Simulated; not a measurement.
Level of theory: DFT PBE, scalar-relativistic, plane waves, PAW. Settings: cutoff 420 eV, Γ-centred meshes spaced at most about 0.3 Å⁻¹, and about 0.25 Å⁻¹ or finer for metals (2π included), Gaussian smearing. No spin polarisation.

These are static total energies at zero pressure.

Problem. Order these relaxed structures of Os₃Au by energy, lowest first, with the energy over the lowest of them.
A.

```
Os Au
1.0
     2.76143    0.00000    0.00000
     0.00000    2.76143    0.00000
     0.00000    0.00000    7.93962
Os Au
3 1
Direct
  0.50000 0.50000 0.23345
  0.00000 0.00000 0.00000
  0.50000 0.50000 0.76655
  0.00000 0.00000 0.50000
```

B.

```
Os Au
1.0
     2.76760    0.00000    0.00000
     0.00000    3.89629    0.00000
     0.00000    0.00000    5.61524
Os Au
3 1
Direct
  0.00000 0.00000 0.50000
  0.50000 0.50000 0.72875
  0.50000 0.50000 0.27125
  0.00000 0.00000 0.00000
```

C.

```
Os Au
1.0
     3.91461    0.00000    0.00000
     0.00000    3.91461    0.00000
     0.00000    0.00000    3.91461
Os Au
3 1
Direct
  0.00000 0.50000 0.50000
  0.50000 0.00000 0.50000
  0.50000 0.50000 0.00000
  0.00000 0.00000 0.00000
```

Solution. A (0 meV/atom), B (64 meV/atom), C (284 meV/atom). Forms: A P4/mmm; B Pmmm; C Cu3Au (L1_2) type, Pm-3m. Counting all near atoms (those within 1.25 times the shortest distance at each site): A has Os 12, Au 12; B has Os 12, Au 12; C has Os 12, Au 12. All come from invented guesses. Even the lowest of the cells shown lies +0.41 eV/atom against the elements.

Spin–orbit coupling, which can matter for Au and Os, is left out. Cells relaxed within their symmetry can be saddle points. Some candidate types were left out of the draw beforehand, so a known form may be missing.
